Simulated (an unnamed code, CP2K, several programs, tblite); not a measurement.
Energy against volume for AlInAs₂ as one 4-atom ordering (R3m) on the zincblende lattice, at fixed shape and fractional coordinates, computed by several methods (PBE and r2SCAN, where shown, with plane waves in the unnamed code); the cell shown is that of r2SCAN. With free coordinates or axes held, a curve is too stiff, and on another method's shape its minimum isn't the method's own volume. The symmetry is R3m (No. 160, trigonal); a = 4.165 Å, c = 20.425 Å in the conventional setting, 25.57 Å³ an atom. Al is surrounded by 4 As at 2.45–2.52 Å; In is surrounded by 4 As at 2.60–2.64 Å; As is surrounded by 3 Al at 2.52 Å and 1 In at 2.64 Å; As is surrounded by 1 Al at 2.45 Å and 3 In at 2.60 Å. Computed, not measured; no magnetism was allowed, and whether the structure is a known phase isn't checked. Energies count from each curve's lowest point; fits are third-order Birch-Murnaghan.

```
Al In As
1.0
     2.08229    1.20221    6.80839
    -2.08229    1.20221    6.80839
     0.00000   -2.40442    6.80839
Al In As
1 1 2
Direct
  0.00025 0.00025 0.00025
  0.49934 0.49934 0.49934
  0.36988 0.36988 0.36988
  0.88053 0.88053 0.88053
```

light PBE (260 eV and a coarse mesh), on the shape of the cell shown:
```tsv
V (Å³/atom)	E (meV/atom)
23.520	66.69
24.543	25.12
25.566	18.62
26.588	0.00
27.611	16.40
28.633	28.57
```
The points scatter about the fit by more than 0.3 meV an atom, since at so low a cutoff the number of plane waves jumps with the volume, so no fit is quoted.

GFN2-xTB (tblite), on the shape of the cell shown, as a cluster of 108 atoms at the zone centre:

| V (Å³/atom) | E (meV/atom) |
| --- | --- |
| 22.498 | 153.52 |
| 24.032 | 55.74 |
| 25.566 | 10.23 |
| 27.100 | 0.00 |
| 28.633 | 14.24 |

V₀ = 26.88 Å³ an atom and B₀ = 46 GPa.

Question: PBE, on the shape of its own relaxed cell, gives
```tsv
V (Å³/atom)	E (meV/atom)
24.782	19.39
25.573	4.63
26.364	0.00
27.155	3.92
27.946	15.08
```
What equilibrium volume and bulk modulus follow?

Answer: V₀ = 26.37 Å³ an atom and B₀ = 58 GPa.

Question: r2SCAN, on the shape of its own relaxed cell, gives

| V (Å³/atom) | E (meV/atom) |
| --- | --- |
| 24.032 | 21.13 |
| 24.799 | 4.92 |
| 25.566 | 0.00 |
| 26.333 | 4.65 |
| 27.100 | 17.41 |

What equilibrium volume and bulk modulus follow?

Answer: V₀ = 25.56 Å³ an atom and B₀ = 67 GPa.

Question: PBE/DZVP (CP2K), on the shape of the cell shown, gives

| V (Å³/atom) | E (meV/atom) |
| --- | --- |
| 22.498 | 156.47 |
| 24.032 | 54.37 |
| 25.566 | 7.29 |
| 27.100 | 0.00 |
| 28.633 | 21.10 |

What equilibrium volume and bulk modulus follow?

Answer: V₀ = 26.66 Å³ an atom and B₀ = 56 GPa.

Wall times, where recorded: PBE single point in the unnamed code (11 runs, 4 atoms), 0.85 to 4.2 s each on 2 threads; r2SCAN single point in the unnamed code (5 runs, 4 atoms), 9.1 to 11 s each on 2 threads. They ran on Arm Neoverse V2. The times give a sense of scale, and aren't a controlled comparison. The hosts were shared, and the unnamed code was a development build.
